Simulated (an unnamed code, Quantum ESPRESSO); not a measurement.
# K(100), 5 layers, one monolayer of S on hollow sites: vacuum level and surface dipole, part 2 of 6

Wanted: work functions and the surface dipole of K(100), 5 layers, one monolayer of S on hollow sites at several levels, with their cost.

Quantum ESPRESSO 7.5; plane-wave DFT, PBE, GBRV ultrasoft pseudopotentials; geometry and cross-check by the unnamed code with PAW datasets.

So far. Step 2 (Relaxation with the unnamed code): The relaxation lowers the energy by 117 meV an atom. Held were the atoms numbered 1, 2 and 3; the forces quoted are those on the free ones.

## (3) Self-consistent run

The two faces differ, so the slab has a dipole. tefield with eamp = 0 and dipfield cancel the false field of the periodic images; the ramp (emaxpos, eopreg) must lie in the vacuum. pw.x drops all symmetry for this, which costs k-points.

Level of this step: plane-wave DFT, PBE, GBRV ultrasoft pseudopotentials (Quantum ESPRESSO 7.5).

Input file scf.in:

```
&control
  prefix = 'scf'
  outdir = './out'
  pseudo_dir = './pseudo'
  calculation = 'scf'
  tprnfor = .true.
  tefield = .true.
  dipfield = .true.
/
&system
  ibrav = 0
  nat = 6
  ntyp = 2
  ecutwfc = 40
  ecutrho = 200
  occupations = 'smearing'
  smearing = 'mv'
  degauss = 0.02
  edir = 3
  emaxpos = 0.97
  eopreg = 0.04
  eamp = 0.0
/
&electrons
  conv_thr = 1e-07
  mixing_beta = 0.4
  electron_maxstep = 120
  mixing_mode = 'local-TF'
/
ATOMIC_SPECIES
  K   39.0983  k_pbe_v1.4.uspp.F.UPF
  S   32.0600  s_pbe_v1.4.uspp.F.UPF
CELL_PARAMETERS angstrom
  5.23000000000000 0.00000000000000 0.00000000000000
  0.00000000000000 5.23000000000000 0.00000000000000
  0.00000000000000 0.00000000000000 29.46000000000000
ATOMIC_POSITIONS crystal
  K   0.000000000000 0.000000000000 0.281737949800
  K   0.500000000000 0.500000000000 0.370502376100
  K   0.000000000000 0.000000000000 0.459266802400
  K   0.500000000000 0.500000000000 0.565214142509
  K   0.000000000000 0.000000000000 0.676925111756
  S   0.500000000000 0.500000000000 0.661280748658
K_POINTS automatic
  4 4 1 0 0 0
```

Launch:

```bash
$ OMP_NUM_THREADS=1 mpirun -n 4 pw.x -nk 1 -in scf.in > scf.out
```

The log of the run:

```text
Program PWSCF v.7.5 starts
[citation notice left out]

     Parallel version (MPI & OpenMP), running on       4 processor cores
     Number of MPI processes:                 4
     Threads/MPI process:                     1

     MPI processes distributed on     1 nodes
[...]
Current dimensions of program PWSCF are:
     Max number of different atomic species (ntypx) = 10
     Max number of k-points (npk) =  40000
     Max angular momentum in pseudopotentials (lmaxx) =  4
     Presently no symmetry can be used with electric field

     R & G space division:  proc/nbgrp/npool/nimage =       4
     Subspace diagonalization in iterative solution of the eigenvalue problem:
     a serial algorithm will be used

     Parallelization info
     --------------------
     sticks:   dense  smooth     PW     G-vecs:    dense   smooth      PW
     Min         391     309     88                64977    46427    7135
     Max         392     310     90                64992    46438    7142
     Sum        1565    1237    357               259935   185725   28557

     Using Slab Decomposition

     bravais-lattice index     =            0
     lattice parameter (alat)  =       9.8833  a.u.
     unit-cell volume          =    5437.9188 (a.u.)^3
     number of atoms/cell      =            6
     number of atomic types    =            2
     number of electrons       =        51.00
     number of Kohn-Sham states=           31
     kinetic-energy cutoff     =      40.0000  Ry
     charge density cutoff     =     200.0000  Ry
     scf convergence threshold =      1.0E-07
     mixing beta               =       0.4000
     number of iterations used =            8  local-TF  mixing
     Exchange-correlation=  SLA  PW   PBX  PBC
                           (   1   4   3   4   0   0   0)

     celldm(1)=   9.883268  celldm(2)=   0.000000  celldm(3)=   0.000000
     celldm(4)=   0.000000  celldm(5)=   0.000000  celldm(6)=   0.000000

     crystal axes: (cart. coord. in units of alat)
               a(1) = (   1.000000   0.000000   0.000000 )
               a(2) = (   0.000000   1.000000   0.000000 )
               a(3) = (   0.000000   0.000000   5.632887 )

     reciprocal axes: (cart. coord. in units 2 pi/alat)
               b(1) = (  1.000000  0.000000  0.000000 )
               b(2) = (  0.000000  1.000000  0.000000 )
               b(3) = (  0.000000  0.000000  0.177529 )

     PseudoPot. # 1 for K  read from file:
     ./pseudo/k_pbe_v1.4.uspp.F.UPF
     Pseudo is Ultrasoft + core correction, Zval =  9.0
     Generated by new atomic code, or converted to UPF format
     Using radial grid of  841 points,  6 beta functions with:
                l(1) =   0
                l(2) =   0
                l(3) =   1
                l(4) =   1
                l(5) =   2
                l(6) =   2
     Q(r) pseudized with  6 coefficients,  rinner =    1.500   1.500   1.500
                                                       1.500   1.500

     PseudoPot. # 2 for S  read from file:
     ./pseudo/s_pbe_v1.4.uspp.F.UPF
     Pseudo is Ultrasoft + core correction, Zval =  6.0
     Generated by new atomic code, or converted to UPF format
     Using radial grid of  907 points,  6 beta functions with:
                l(1) =   0
                l(2) =   0
                l(3) =   1
                l(4) =   1
                l(5) =   2
                l(6) =   2
     Q(r) pseudized with  8 coefficients,  rinner =    1.300   1.300   1.300
                                                       1.300   1.300

     atomic species   valence    mass     pseudopotential
     K                 9.00    39.09830     K ( 1.00)
     S                 6.00    32.06000     S ( 1.00)

     No symmetry found

   Cartesian axes

     site n.     atom                  positions (alat units)
         1        K      tau(   1) = (   0.0000000   0.0000000   1.5869981  )
         2        K      tau(   2) = (   0.5000000   0.5000000   2.0869981  )
         3        K      tau(   3) = (   0.0000000   0.0000000   2.5869981  )
         4        K      tau(   4) = (   0.5000000   0.5000000   3.1837875  )
         5        K      tau(   5) = (   0.0000000   0.0000000   3.8130428  )
         6        S      tau(   6) = (   0.5000000   0.5000000   3.7249199  )

     number of k points=    10  Marzari-Vanderbilt smearing, width (Ry)=  0.0200
                       cart. coord. in units 2pi/alat
        k(    1) = (   0.0000000   0.0000000   0.0000000), wk =   0.1250000
        k(    2) = (   0.0000000   0.2500000   0.0000000), wk =   0.2500000
        k(    3) = (   0.0000000  -0.5000000   0.0000000), wk =   0.1250000
        k(    4) = (   0.2500000   0.0000000   0.0000000), wk =   0.2500000
        k(    5) = (   0.2500000   0.2500000   0.0000000), wk =   0.2500000
        k(    6) = (   0.2500000  -0.5000000   0.0000000), wk =   0.2500000
        k(    7) = (   0.2500000  -0.2500000   0.0000000), wk =   0.2500000
        k(    8) = (  -0.5000000   0.0000000   0.0000000), wk =   0.1250000
        k(    9) = (  -0.5000000   0.2500000   0.0000000), wk =   0.2500000
        k(   10) = (  -0.5000000  -0.5000000   0.0000000), wk =   0.1250000

     Dense  grid:   259935 G-vectors     FFT dimensions: (  45,  45, 256)

     Smooth grid:   185725 G-vectors     FFT dimensions: (  40,  40, 225)

     Initial potential from superposition of free atoms

     starting charge      48.4829, renormalised to      51.0000

     negative rho (up, down):  2.537E-04 0.000E+00

     Adding external electric field

     Computed dipole along edir(3) :
        Dipole               -3.3041 Ry au,         -8.3983 Debye
        Dipole field         -0.0076 Ry au,

        Potential amp.        0.8161 Ry
        Total length         53.4445 bohr

     Starting wfcs are   44 randomized atomic wfcs

     Self-consistent Calculation

     iteration #  1     ecut=    40.00 Ry     beta= 0.40
     Davidson diagonalization with overlap
     ethr =  1.00E-02,  avg # of iterations =  7.2

     negative rho (up, down):  5.500E-02 0.000E+00

     Adding external electric field

     Computed dipole along edir(3) :
        Dipole               -2.0840 Ry au,         -5.2971 Debye
        Dipole field         -0.0048 Ry au,

        Potential amp.        0.5148 Ry
        Total length         53.4445 bohr

[...]
total energy              =    -309.10584562 Ry
     estimated scf accuracy    <       0.00132129 Ry

     iteration # 14     ecut=    40.00 Ry     beta= 0.40
[...]
Dipole               -0.5477 Ry au,         -1.3922 Debye
[...]
total energy              =    -309.10590185 Ry
     estimated scf accuracy    <       0.00050182 Ry

[...]
iteration # 20     ecut=    40.00 Ry     beta= 0.40
[...]
negative rho (up, down):  1.743E-05 0.000E+00

[...]
Dipole               -0.5357 Ry au,         -1.3617 Debye
[...]
total energy              =    -309.10606951 Ry
     estimated scf accuracy    <       0.00003235 Ry

     iteration # 21     ecut=    40.00 Ry     beta= 0.40
[...]
negative rho (up, down):  2.051E-05 0.000E+00

[...]
Dipole               -0.5350 Ry au,         -1.3598 Debye
[...]
total energy              =    -309.10606969 Ry
     estimated scf accuracy    <       0.00001612 Ry

     iteration # 22     ecut=    40.00 Ry     beta= 0.40
[...]
negative rho (up, down):  6.072E-05 0.000E+00

[...]
Dipole               -0.5354 Ry au,         -1.3608 Debye
[...]
total energy              =    -309.10607132 Ry
     estimated scf accuracy    <       0.00000366 Ry

     iteration # 23     ecut=    40.00 Ry     beta= 0.40
[...]
negative rho (up, down):  8.962E-05 0.000E+00

[...]
Dipole               -0.5355 Ry au,         -1.3611 Debye
[...]
total energy              =    -309.10607197 Ry
     estimated scf accuracy    <       0.00000038 Ry

     iteration # 24     ecut=    40.00 Ry     beta= 0.40
[...]
negative rho (up, down):  7.699E-05 0.000E+00

[...]
Dipole               -0.5354 Ry au,         -1.3609 Debye
[...]
total energy              =    -309.10607241 Ry
     estimated scf accuracy    <       0.00000028 Ry

     iteration # 25     ecut=    40.00 Ry     beta= 0.40
[...]
negative rho (up, down):  9.471E-05 0.000E+00

[...]
Dipole               -0.5352 Ry au,         -1.3604 Debye
[...]
total energy              =    -309.10607240 Ry
     estimated scf accuracy    <       0.00000013 Ry

     iteration # 26     ecut=    40.00 Ry     beta= 0.40
[...]
negative rho (up, down):  9.239E-05 0.000E+00

[...]
Dipole               -0.5351 Ry au,         -1.3602 Debye
[...]
total energy              =    -309.10607238 Ry
     estimated scf accuracy    <       0.00000014 Ry

     iteration # 27     ecut=    40.00 Ry     beta= 0.40
[...]
negative rho (up, down):  9.004E-05 0.000E+00

[...]
Dipole               -0.5358 Ry au,         -1.3619 Debye
[...]
End of self-consistent calculation

          k = 0.0000 0.0000 0.0000 ( 23145 PWs)   bands (ev):

   -33.3852 -33.1678 -33.0305 -32.0529 -31.3015 -16.8688 -16.8419 -16.8419
   -16.6586 -16.6284 -16.6284 -16.5084 -16.4977 -16.4977 -15.5984 -15.5984
   -15.4811 -14.8634 -14.6971 -14.6971 -10.7534  -2.8079  -2.0459  -1.3761
    -1.0236  -1.0236  -0.8269   0.0953   0.7580   0.9999   1.7112

          k = 0.0000 0.2500 0.0000 ( 23172 PWs)   bands (ev):

   -33.3851 -33.1677 -33.0304 -32.0527 -31.3014 -16.8684 -16.8478 -16.8413
   -16.6584 -16.6350 -16.6274 -16.5067 -16.5031 -16.4982 -15.6043 -15.5980
   -15.4805 -14.8628 -14.7044 -14.6965 -10.7360  -2.4250  -1.7201  -1.3730
    -1.2555  -1.0447  -0.5338   0.1472   0.4426   0.8229   1.1074

          k = 0.0000-0.5000 0.0000 ( 23236 PWs)   bands (ev):

   -33.3850 -33.1675 -33.0303 -32.0526 -31.3013 -16.8682 -16.8535 -16.8408
   -16.6585 -16.6412 -16.6264 -16.5082 -16.5054 -16.4988 -15.6101 -15.5977
   -15.4800 -14.8624 -14.7115 -14.6959 -10.7185  -1.6537  -1.4128  -1.3614
    -1.2206  -1.0656  -0.6872  -0.4765   0.2936   0.3862   1.2390

          k = 0.2500 0.0000 0.0000 ( 23172 PWs)   bands (ev):

   -33.3851 -33.1677 -33.0304 -32.0527 -31.3014 -16.8684 -16.8478 -16.8413
   -16.6584 -16.6350 -16.6274 -16.5067 -16.5031 -16.4982 -15.6043 -15.5980
   -15.4805 -14.8628 -14.7044 -14.6965 -10.7360  -2.4250  -1.7201  -1.3730
    -1.2555  -1.0447  -0.5338   0.1472   0.4426   0.8229   1.1074

          k = 0.2500 0.2500 0.0000 ( 23246 PWs)   bands (ev):

   -33.3850 -33.1676 -33.0303 -32.0526 -31.3013 -16.8679 -16.8473 -16.8471
   -16.6577 -16.6342 -16.6340 -16.5068 -16.5035 -16.5022 -15.6040 -15.6036
   -15.4799 -14.8624 -14.7038 -14.7018 -10.7272  -2.0550  -1.4806  -1.3470
    -1.2378  -1.1053  -0.2384   0.3351   0.5252   0.8044   0.9091

          k = 0.2500-0.5000 0.0000 ( 23290 PWs)   bands (ev):

   -33.3849 -33.1674 -33.0302 -32.0525 -31.3012 -16.8673 -16.8530 -16.8467
   -16.6569 -16.6407 -16.6333 -16.5074 -16.5068 -16.5027 -15.6096 -15.6034
   -15.4793 -14.8620 -14.7091 -14.7014 -10.7183  -1.5382  -1.3074  -1.2266
    -1.0255  -0.9460  -0.3116  -0.2290   0.5710   0.6142   1.1243

[...]
the Fermi energy is    -0.9665 ev

!    total energy              =    -309.10607238 Ry
     estimated scf accuracy    <       0.00000002 Ry
     smearing contrib. (-TS)   =       0.00660352 Ry
     internal energy E=F+TS    =    -309.11267590 Ry

     The total energy is F=E-TS. E is the sum of the following terms:
     one-electron contribution =    -967.43597038 Ry
     hartree contribution      =     483.85793991 Ry
     xc contribution           =     -53.26689449 Ry
     ewald contribution        =     227.73158565 Ry
     electric field correction =       0.00066341 Ry

     convergence has been achieved in  27 iterations

     negative rho (up, down):  9.004E-05 0.000E+00

     Forces acting on atoms (cartesian axes, Ry/au):

     atom    1 type  1   force =     0.00000302   -0.00001750   -0.00020463
     atom    2 type  1   force =    -0.00000179    0.00000491    0.00098534
     atom    3 type  1   force =    -0.00000422   -0.00000567   -0.00068600
     atom    4 type  1   force =     0.00000356    0.00000133    0.00097103
     atom    5 type  1   force =    -0.00000447    0.00001280    0.00015008
     atom    6 type  2   force =     0.00000390    0.00000412   -0.00121582

     Total force =     0.001982     Total SCF correction =     0.000324
     SCF correction compared to forces is large: reduce conv_thr to get better values

[...]
=------------------------------------------------------------------------------=
   JOB DONE.
=------------------------------------------------------------------------------=
[key lines of the parts left out:]
Dipole field         -0.0012 Ry au,
```

Numbers from this step:

| Item | Value |
| --- | --- |
| free energy | -4205.6024 eV |
| Fermi energy | -0.9665 eV |
| dipole along the normal | -0.2835 e·Å |

The run needed 27 iterations to bring the estimated error under 1e-07 Ry; the largest force on any atom, held or free, is 0.03 eV/Å.

## (4) Electrostatic potential

plot_num = 11 writes the bare and Hartree potential. It leaves out exchange and correlation, which fade slowly, so it flattens close to the surface.

Input file pot.in:

```
&inputpp
  prefix = 'scf'
  outdir = './out'
  filplot = 'pot.dat'
  plot_num = 11
/
```

Launch:

```bash
$ OMP_NUM_THREADS=1 mpirun -n 4 pp.x -in pot.in > pot.out
```

The log of the run:

```text
[banner, memory and clock lines left out]
Program POST-PROC v.7.5 starts

          URL

     ./out/scf.save/

     IMPORTANT: XC functional enforced from input :
     Exchange-correlation= PBE
                           (   1   4   3   4   0   0   0)
     Any further DFT definition will be discarded
     Please, verify this is what you really want

     negative rho (up, down):  9.004E-05 0.000E+00

     Adding external electric field

     Computed dipole along edir(3) :
        Dipole               -0.5358 Ry au,         -1.3619 Debye
        Dipole field         -0.0012 Ry au,

        Potential amp.        0.1323 Ry
        Total length         53.4445 bohr

     Calling punch_plot, plot_num =  11

     Adding external electric field

     Computed dipole along edir(3) :
        Dipole               -0.5358 Ry au,         -1.3619 Debye
        Dipole field         -0.0012 Ry au,

        Potential amp.        0.1323 Ry
        Total length         53.4445 bohr

     Writing data to file  pot.dat
     Message from routine chdens:
     namelist plot not found or invalid, exiting
```

This step gave:

```
work function of the upper face                                       : 4.096 eV
slope of the potential above                                          : 5.20e-5 eV/Å
upper vacuum line continued to the top atoms, over the Fermi level    : 4.096 eV
work function of the lower face                                       : 2.219 eV
slope of the potential below                                          : -0.002173 eV/Å
lower vacuum line continued to the bottom atoms, over the Fermi level : 2.207 eV
```

The potential energy, planar mean oscillates, so the rows of the table below give means over windows of 1 Å about each position, cut where the curve ends. Its maxima inside the range that stand out by 2 % of the span (Å: eV): 9.7: 0.971, 12.2: 0.961, 15.1: 1.35, 18.3: 3.71, 28.5: 4.10. Its minima: 8.3: -4.90, 10.9: -4.71, 13.6: -4.66, 16.7: -4.60, 19.8: -5.74.

Electrostatic potential energy of an electron, with the sawtooth; zero at the Fermi level. Table of potential energy, planar mean by z; means over each step:

```csv
z (Å),"potential energy, planar mean (eV)"
0,2.36
1,2.22
2,2.22
3,2.22
4,2.21
5,2.17
6,1.99
7,1.23
8,-2.92
9,-0.818
10,0.178
11,-3.39
12,0.567
13,-1.63
14,-1.87
15,1.23
16,-0.977
17,-2.09
18,3.08
19,0.303
20,-3.42
21,3.22
22,4.04
23,4.09
24,4.10
25,4.10
26,4.10
27,4.10
28,4.10
29,3.54
```

Electrostatic potential energy in the ca plane at fractional y = 0.500, with atoms of K and S within 0.2 Å of it. With pseudopotentials it is smooth inside the atoms' cores, unlike the true potential.

Values in eV, 8 rows by 16 columns, each cell a mean:
```
  2   2   2   2   2   2   2   3   4   5   5   4   4   4   4   4
  0   0   2   2   2   1   0   1   5   5   5   5   4   4   4   4
 -9 -13   0   2   2   0 -13  -6   3  -9   1   5   5   4   4   4
-37 -53  -2   2   2  -2 -53 -35  -2 -60 -18   5   5   4   4   4
-29 -42  -2   2   2  -2 -43 -26  -1 -47 -11   6   5   4   4   4
 -4  -5   1   2   2   1  -5  -2   4   0   4   5   5   4   4   4
  1   1   2   2   2   2   1   2   5   5   5   5   4   4   4   4
  2   2   2   2   2   2   2   3   4   5   5   4   4   4   4   4
```
Columns run along c (16.0 Å, from fractional 0.34 to 0.88 of the cell; values clipped at the 3rd and 97th percentile), rows up along a (5.2 Å). Atoms in or near the plane, at fractional coordinates: K at (0.37, 0.50), K at (0.57, 0.50), S at (0.66, 0.50).

The vacuum is flat to 2.2 meV/Å, so its level is well defined. Inside the slab the curve depends on the local part of the pseudopotentials; only the vacuum level has a meaning of its own.

## (5) Planar and running averages

A running mean over one period damps the atomic wiggles and leaves the mean of this pseudopotential's potential.

Input file avg.in:

```
1
pot.dat
1.0
451
3
4.9416338159
```

Launch:

```bash
$ OMP_NUM_THREADS=1 average.x < avg.in > avg.out
```

The log of the run:

```text
[banner, memory and clock lines left out]
Program AVERAGE v.7.5 starts

          URL

     Reading header from file  pot.dat
     Reading data from file  pot.dat
     Output written to file avg.dat

[...]
```

This step gave:

| Item | Value |
| --- | --- |
| average.x's running mean inside the slab, on the run's own zero | -2.113 eV |
| mean potential by an exact Fourier window inside the slab, on the run's own zero | -2.113 eV |

The potential energy (planar mean) oscillates, so the rows of the table below give means over windows of 1 Å about each position, cut where the curve ends. Its maxima inside the range that stand out by 2 % of the span (Å: eV): 9.6: 0.972, 12.2: 0.962, 15.0: 1.36, 18.4: 3.72, 28.5: 4.10. Its minima: 8.3: -4.91, 10.9: -4.71, 13.6: -4.65, 16.7: -4.64, 19.7: -5.75.

Electrostatic potential energy of an electron, with the sawtooth; zero at the Fermi level; window 2.6150 Å. The potential energy by z; means over each step:

| z (Å) | planar mean (eV) | running mean (eV) |
| --- | --- | --- |
| 0 | 2.36 | 2.77 |
| 1 | 2.22 | 2.36 |
| 2 | 2.22 | 2.22 |
| 3 | 2.22 | 2.22 |
| 4 | 2.21 | 2.20 |
| 5 | 2.17 | 2.13 |
| 6 | 1.99 | 1.82 |
| 7 | 1.23 | 0.303 |
| 8 | -2.93 | -1.11 |
| 9 | -0.814 | -1.23 |
| 10 | 0.190 | -1.17 |
| 11 | -3.40 | -1.15 |
| 12 | 0.576 | -1.16 |
| 13 | -1.63 | -1.14 |
| 14 | -1.87 | -0.956 |
| 15 | 1.23 | -0.195 |
| 16 | -0.971 | -0.761 |
| 17 | -2.10 | -0.293 |
| 18 | 3.08 | 0.905 |
| 19 | 0.315 | -0.0694 |
| 20 | -3.44 | -0.412 |
| 21 | 3.23 | 1.57 |
| 22 | 4.04 | 3.81 |
| 23 | 4.09 | 4.08 |
| 24 | 4.10 | 4.09 |
| 25 | 4.10 | 4.10 |
| 26 | 4.10 | 4.10 |
| 27 | 4.10 | 4.09 |
| 28 | 4.10 | 3.91 |
| 29 | 3.50 | 3.32 |

Where the running mean is not flat inside, average.x's window, rounded to the grid, doesn't match the spacings there.

(Part 2 of 6 ends here.)

[Logs are printed without paths, hosts, clocks, repeated set-up lines and the standing remarks that a program may print on its own settings, such as how far it seeks lower states.]

[Hosts, paths, dates, database ids (printed as entryN), source tags and the programs' standing remarks are cut or masked in the printed files.]

[Maps of the electrostatic potential energy from the unnamed code leave out the sawtooth potential of an applied field or a dipole correction, so their vacuum need not be flat; planar profiles and work functions include it.]
